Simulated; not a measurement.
Notes on La2B4Ir5

```xyz
11
Lattice="5.7351 0.0468 0.1892 -2.8270 4.7490 -0.3291 0.2127 -0.3045 6.4839" Properties=species:S:1:pos:R:3 pbc="T T T"
La    0.2745   -0.1441    6.4649
La    2.9936    4.5963    3.1928
Ir    2.8514   -0.1933    4.8168
Ir    1.4137    2.1970    1.3773
Ir    1.3079    2.2753    4.8297
Ir    4.3182    2.3457    1.4466
Ir    4.1856    2.1639    4.9884
B     0.1116    3.1050   -0.0305
B     0.1202    2.9681    2.9422
B     3.0941    1.2958    6.3974
B     3.0368    1.6234    3.1459
```

Level: a composed functional ({exchange: r2scan, correlation: pbesol}), no spin polarisation; 500 eV; 4×4×3 (shifted by 0, 0, 0.5 steps) mesh; fermi-dirac occupations (width 0.0285 eV); the program, fixed geometry.

(1) Metal or insulator?

(2) What does the stress say?

(3) How is the charge shared?

(4) Where is the largest force?

Origin: a cell with a point defect, so it need not be a known compound. Caveats: many states at the Fermi level without spin polarisation, so a magnetic state may lie lower; the k mesh is coarse if the cell is a metal; atoms or cell far from equilibrium; f levels without a U or exact exchange are poorly placed.

Results:

(1) It is a metal, with about 4.9 states/eV a cell as the mean within 0.25 eV of the Fermi level, mostly Ir d (41 %), B p (25 %) and La d (18 %).

(2) The pressure is -7.4 GPa (compression positive), so with the atoms held at these fractions the cell would first shrink; the forces are large, so a full relaxation may end otherwise. The principal stresses -17.8, -6.1, 1.6 GPa differ, so its shape would change too.

(3) Bader charges in e: La +1.52 to +1.59, B -0.20 to +0.19, Ir -0.68 to -0.57. In the mean La gives up most and Ir takes most.

(4) The largest is on Ir7: 2.26 eV/Å, components (1.31, 0.97, -1.57). It makes 178° with the line to a nearest neighbour, B10 at 1.98 Å, pointing away from it.

Cost: the run behind this (11 atoms in its input) took 4.5 min of wall time on one thread (processor not recorded). The program was a development build.
